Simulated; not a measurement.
# EuAg: what a change of basis.ecutwfc does

All numbers are calculated (r2SCAN, collinear spin, no spin-orbit coupling; PAW set soft_2, 500 eV, k-mesh 3×3×3), not measured. These are the settings of the reference run.

Cell:

```
cell
1.0
     0.0000   -4.7246   -6.1287
     0.0000   -4.7246    6.1287
    -7.9693    0.0000    0.0000
Eu Ag
8 8
Direct
  0.3089 0.4411 0.1798
  0.8089 0.9411 0.1798
  0.1911 0.5589 0.6798
  0.6911 0.0589 0.6798
  0.6911 0.5589 0.8202
  0.1911 0.0589 0.8202
  0.8089 0.4411 0.3202
  0.3089 0.9411 0.3202
  0.0615 0.6885 0.0355
  0.5615 0.1885 0.0355
  0.9385 0.8115 0.5355
  0.4385 0.3115 0.5355
  0.9385 0.3115 0.9645
  0.4385 0.8115 0.9645
  0.0615 0.1885 0.4645
  0.5615 0.6885 0.4645
```

The reference run of this cell is solved again as a single point with these keys changed:

| key | reference run | changed run |
| --- | --- | --- |
| basis.ecutwfc | 500 | 18.4 Ry |

Q: Does this change matter?

A: 

| quantity | reference run | changed run |
| --- | --- | --- |
| energy, changed less reference (meV an atom) | 0 | 1406.5 |
| pressure (GPa) | 0.0 | 0.9 |
| largest force (eV/Å) | 0.01 | 0.07 |
| gap on the mesh (eV) | 0.00 | 0.00 |
| moment of the cell (μB) | 59.77 | 59.51 |

The energy moves by 1407 meV an atom (22.50 eV for the cell). It took 22 iterations.

Caveats: the reference run: 4f shell without a U, which puts 4f levels too near the Fermi level; the reference run: open f or d shells may hold a state above the lowest; a single point, atoms not relaxed again; the changed cutoff lies under the advised one, so the shift is an error of the basis.

Run times: 4 timed runs behind this (inputs of 8 to 16 atoms) took 17 s to 4.2 min of wall time each, on 8 threads of Intel Xeon Platinum 8488C (Sapphire Rapids). Among them: r2SCAN single point (16 atoms), 47 s; r2SCAN cell relaxation (2 runs, 8 atoms), 3.9 to 4.2 min each. The times give a sense of scale, and aren't a controlled comparison. The hosts were shared, so the times are rough. The program was a development build.
